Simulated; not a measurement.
Theory: DFT PBE, scalar-relativistic, plane waves, PAW. All cells share a 420 eV cutoff and Γ-centred k meshes spaced at most about 0.3 Å⁻¹ (about 0.25 or finer for metals, 2π included). No spin polarisation in the final relaxations.

Each of these unrelaxed guesses is relaxed in cell and atoms within its symmetry. A guess keeps its type if space group and coordination stay and the shape of the cell changes little (axis ratios within about 15 %, angles within 6°); the volume may change.

1. Sn2PbS3

Space group I4/mmm (No. 139). a = 4.207 Å, b = 4.207 Å, c = 17.849 Å, α = 90.00°, β = 90.00°, γ = 90.00°
```tsv
atom	site	symmetry	x	y	z
Sn	4e	4mm	0.5000	0.5000	0.1667
Pb	2a	4/mmm	0.0000	0.0000	0.0000
S	4e	4mm	0.5000	0.5000	0.3333
S	2b	4/mmm	0.5000	0.5000	0.0000
```

2. Ca2ZrN2

Space group P6_3/mmc (No. 194). a = 3.621 Å, b = 3.621 Å, c = 12.880 Å, α = 90.00°, β = 90.00°, γ = 120.00°
| atom | site | symmetry | x | y | z |
| --- | --- | --- | --- | --- | --- |
| Ca | 4f | 3m. | 0.3333 | 0.6667 | 0.8930 |
| Zr | 2b | -6m2 | 0.0000 | 0.0000 | 0.2500 |
| N | 4f | 3m. | 0.3333 | 0.6667 | 0.0661 |

**Question.** Which guesses survive the relaxation?

**Answer.** Guess 1 keeps its type.

```
guess  kept  start group  end group  V start (Å³/atom)  V end  b/a and c/a, end over start  nearest neighbours start  nearest neighbours end
    1   yes       I4/mmm     I4/mmm               26.3   25.8                   1.00, 1.00           Pb 6, S 6, Sn 6         Pb 6, S 6, Sn 6
    2    no     P6_3/mmc   P6_3/mmc               14.6   17.6                   1.00, 1.53          Ca 4, N 4, Zr 12         Ca 3, N 7, Zr 6
```

Neighbours count within 15 % of an atom's shortest distance; end groups are read at 0.02 Å (0.05 Å in metals).

These runs have no spin–orbit coupling, which can matter for Pb. A magnetic state wasn't ruled out in cells without spin, among them Ca2ZrN2 P6_3/mmc. Cells relaxed within their symmetry can be saddle points.

Time and hardware: of two of the runs behind this (PBE cell relaxation; inputs of 6 to 10 atoms), the shorter took 56 s of wall time and the longer 5 min, on one thread of AMD EPYC 9R45 (Zen 5) or Intel Xeon Platinum 8259CL (Skylake/Cascade Lake). Launch command: `dft run input.yaml --threads 1 --pin off --max-ram 2560MiB --backend cpu --events-out ev --progress --plain --runs-dir out`. The hosts were shared, so the times are rough. The program was a development build.
